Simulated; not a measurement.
A relaxed cell of In2GaAs3 is given with its symmetry left out. The cell was found from a structure generator's guess, not taken from experiment.

These are results of DFT PBE, scalar-relativistic, plane waves, PAW, not measurements. Cutoff 420 eV, Γ-centred mesh, Gaussian smearing, no spin polarisation.

```
CELL_PARAMETERS angstrom
4.26127 0.00000 0.00000
-2.13063 3.69036 0.00000
0.00000 0.00000 21.09332
ATOMIC_POSITIONS crystal
In 0.33333 0.66667 0.33080
In 0.33333 0.66667 0.00303
In 0.66667 0.33333 0.50303
In 0.66667 0.33333 0.83080
Ga 0.33333 0.66667 0.66685
Ga 0.66667 0.33333 0.16685
As 0.33333 0.66667 0.13045
As 0.33333 0.66667 0.45747
As 0.33333 0.66667 0.78540
As 0.66667 0.33333 0.28540
As 0.66667 0.33333 0.63045
As 0.66667 0.33333 0.95747
```

The zero of energy is the elements' standard structures at the same level; no fitted shifts are applied.

Q: What space group does it have?

A: P6_3mc (No. 186), with In and Ga ordered on wurtzite sites. Conventional cell: a = 4.261 Å, c = 21.093 Å. In on its first site has 4 As at 2.64–2.67 Å; around In on its second site lie 4 As at 2.64–2.69 Å; Ga has 4 As at 2.50–2.58 Å; As on its first site is surrounded by 3 Ga at 2.58 Å and 1 In at 2.69 Å; 2 more sites not described.

Q: What is its formation energy per atom?

A: −0.24 eV/atom. It lies below the elements, which doesn't yet make it stable against other compounds or structures.

Q: Is it a metal?

A: There is no gap on the 12×12×2 mesh, but valence and conduction bands meet within 0.015 eV, so at this level it has a zero gap rather than a metal's Fermi surface.

The last run used a 12×12×2 mesh (in the run's order of axes) for its 12-atom cell and Gaussian smearing of 0.10 eV. The zero gap may come from the functional, which often closes small gaps. The reference form of As is held partly by dispersion forces, which this level lacks. A later test with randomly moved atoms came back to the same energy, though modes that don't fit the test's cell weren't probed.

Wall time of the runs with 12 atoms in the input, where recorded: PBE single point, 6.3 s; PBE cell relaxation, 1.7 min. They ran on 4 threads of Arm Neoverse V2. Launch command: `dft run input.yaml --threads 4 --pin off --max-ram 8192MiB --backend cpu --events-out ev --progress --plain --runs-dir out`. Each time covers all that its run computed. The hosts were shared, so the times are rough. The program was a development build.
